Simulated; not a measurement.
All numbers below come from DFT PBE, scalar-relativistic, plane waves, PAW, and for the lanthanide a 4f-in-core norm-conserving potential. All cells share a 630 eV cutoff and Γ-centred k meshes spaced at most about 0.3 Å⁻¹ (about 0.25 or finer for metals, 2π included). Cells run with spin keep no moment; the others have no spin polarisation.

Each guess is relaxed in cell and atoms at zero pressure, on a coarse mesh first where it starts far from rest and then on a converged one. The steps can't lower the symmetry of the start, but it can rise. Energies are static (0 K, no zero-point motion).

Two unrelaxed guesses for DyPdBr3:

A.

```cif
data_structure
_symmetry_space_group_name_H-M 'Pm-3m'
_symmetry_Int_Tables_number 221
_cell_length_a 5.0532
_cell_length_b 5.0532
_cell_length_c 5.0532
_cell_angle_alpha 90.000
_cell_angle_beta 90.000
_cell_angle_gamma 90.000
_cell_volume 129.04
loop_
_atom_site_label
_atom_site_type_symbol
_atom_site_symmetry_multiplicity
_atom_site_Wyckoff_symbol
_atom_site_fract_x
_atom_site_fract_y
_atom_site_fract_z
_atom_site_occupancy
Dy1 Dy 1 b 0.50000 0.50000 0.50000 1
Pd1 Pd 1 a 0.00000 0.00000 0.00000 1
Br1 Br 3 c 0.00000 0.50000 0.50000 1
```

B.

```cif
data_structure
_symmetry_space_group_name_H-M 'P6/mmm'
_symmetry_Int_Tables_number 191
_cell_length_a 6.0071
_cell_length_b 6.0071
_cell_length_c 5.1994
_cell_angle_alpha 90.000
_cell_angle_beta 90.000
_cell_angle_gamma 120.000
_cell_volume 162.48
loop_
_atom_site_label
_atom_site_type_symbol
_atom_site_symmetry_multiplicity
_atom_site_Wyckoff_symbol
_atom_site_fract_x
_atom_site_fract_y
_atom_site_fract_z
_atom_site_occupancy
Dy1 Dy 1 a 0.00000 0.00000 0.00000 1
Pd1 Pd 1 b 0.00000 0.00000 0.50000 1
Br1 Br 3 g 0.50000 0.00000 0.50000 1
```

Question: Which guess leads to the lower structure, and by how much?

Answer: A ends lower, by 0.89 eV/atom. A: Pm-3m at 25.8 Å³/atom → Pm-3m (cubic perovskite type) at 34.0 Å³/atom; B: P6/mmm at 32.5 Å³/atom → P6/mmm at 34.8 Å³/atom. Counting Br atoms around Dy and Pd (those within 1.25 times the shortest such distance or 1.15 times the sum of covalent radii, 1.27 where that leaves under three; the shortest distance is added where it exceeds 1.18 times the sum of covalent radii), the end of A has Dy 6, Pd 12 from 3.9 Å and the end of B has Dy 12 from 4.0 Å, Pd 6 from 3.2 Å. End of A. Conventional cell: a = 5.538 Å. Dy has 6 Br at 2.77 Å; around Pd lie 12 Br at 3.92 Å (long against the sum of covalent radii); Br is surrounded by 2 Dy at 2.77 Å, 4 Pd at 3.92 Å and 8 Br at 3.92 Å. End of B. Conventional cell: a = 6.387 Å, c = 4.928 Å. Dy has 2 Pd at 2.46 Å; Pd is surrounded by 2 Dy at 2.46 Å and 6 Br at 3.19 Å; Br is surrounded by 4 Br at 3.19 Å and 2 Pd at 3.19 Å.

Ends held by symmetry can be saddle points. Neither end is the lowest form computed: that has space group P4/mmm (No. 123) and lies 213 meV/atom below the better end. A magnetic state wasn't ruled out in cells without spin, among them Pm-3m. Some structure types and database cells were kept out of the candidates from the start, so a known form may be missing.

The lanthanide is trivalent by construction, without f bands, f moments or other valences.
